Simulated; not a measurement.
The calculation used DFT PBE, scalar-relativistic, plane waves, PAW. All cells share a 420 eV cutoff and Γ-centred k meshes spaced at most about 0.3 Å⁻¹ (about 0.25 or finer for metals, 2π included). No spin polarisation.

These are static total energies at zero pressure.

Two relaxed structures of Ta2B2O:

1.

```yaml
crystal:
  lattice:
    - [1.55313, 0.89670, 6.18381]
    - [-1.55313, 0.89670, 6.18381]
    - [0.00000, -1.79340, 6.18381]
  atoms:
    - { symbol: Ta, position: [0.41899, 0.41899, 0.41899] }
    - { symbol: Ta, position: [0.58101, 0.58101, 0.58101] }
    - { symbol: B, position: [0.16442, 0.16442, 0.16442] }
    - { symbol: B, position: [0.83559, 0.83559, 0.83559] }
    - { symbol: O, position: [0.00000, 0.00000, 0.00000] }
```

2.

```yaml
crystal:
  lattice:
    - [2.95735, 0.00000, 0.00000]
    - [-1.47868, 2.56114, 0.00000]
    - [0.00000, 0.00000, 7.03528]
  atoms:
    - { symbol: Ta, position: [0.66667, 0.33333, 0.77738] }
    - { symbol: Ta, position: [0.33333, 0.66667, 0.22262] }
    - { symbol: B, position: [0.66667, 0.33333, 0.46054] }
    - { symbol: B, position: [0.33333, 0.66667, 0.53946] }
    - { symbol: O, position: [0.00000, 0.00000, 0.00000] }
```

Task: Which form is favoured at zero pressure, and by what margin per atom?

Result: Cell 1 is lower, by 68 meV/atom. Cell 1 has space group R-3m (No. 166), 10.3 Å³/atom and no gap on its mesh; cell 2 has space group P-3m1 (No. 164), 10.7 Å³/atom and no gap. Cell 1 and cell 2 both hold B–B nets. The denser one is the lower, and pressure would at first widen the difference. In cell 1, Ta has 6 B at 2.31–2.37 Å, 3 O at 2.40 Å and 7 Ta at 3.01–3.11 Å; B has 3 B at 1.80 Å and 6 Ta at 2.31–2.37 Å; around O lie 6 Ta at 2.40 Å. In cell 2, Ta has 1 B at 2.23 Å, 3 O at 2.32 Å, 3 B at 2.39 Å and 6 Ta at 2.96 Å; B has 3 B at 1.80 Å, 1 Ta at 2.23 Å and 3 Ta at 2.39 Å; O is surrounded by 6 Ta at 2.32 Å. Both come from invented guesses. The lowest form computed isn't among them: it has space group P2/m (No. 10), 10.8 Å³/atom and lies 114 meV/atom below the best shown.

These runs have no spin–orbit coupling, which can matter for Ta. Cells relaxed within their symmetry can be saddle points. Some candidate types were left out of the draw beforehand, so a known form may be missing.
